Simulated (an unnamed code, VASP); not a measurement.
# CaS in VASP and in the unnamed code

```
Ca S
1.0
     3.45913    0.00000    0.00000
     0.00000    3.45913    0.00000
     0.00000    0.00000    3.45913
Ca S
1 1
Cartesian
  0.0000 0.0000 0.0000
  1.7296 1.7296 1.7296
```

Change from the starting cell: hydrostatic strain -0.5%.

Alike in both runs: task single point; functional r2SCAN; k mesh 8 × 8 × 8; no spin polarisation.

|  | VASP | unnamed code |
| --- | --- | --- |
| version | VASP 6.6.1 | unnamed code |
| potentials or method | VASP PAW PBE potentials, release 64 (Ca_sv, S) | plane waves, PAW |
| plane-wave cutoff (eV) | 520 | 500 |
| occupations | gaussian, width 0.01 eV | fixed |
| valence electrons in the cell | 16 | 16 |

```tsv
	VASP	unnamed code	unnamed code less VASP
gap on the k mesh at the Fermi level (eV)	1.78	1.77	-0.013
pressure (GPa)	1.2	1.0	-0.27
```

Caveats: the PAW data sets were made with another functional, which shifts forces and pressure a little (VASP). A k mesh can miss the band edges.

How long it took:

- unnamed code: 2.3 s of wall time on 4 threads (processor not recorded), started by `dft run input.yaml --threads 4 --pin off --max-ram 3686MiB --backend cpu --events-out ev --progress --plain --runs-dir out`.

Each time is that of a single run on a host shared with other jobs, which can slow it. A time includes anything else that the run computed. The unnamed code was a development build.
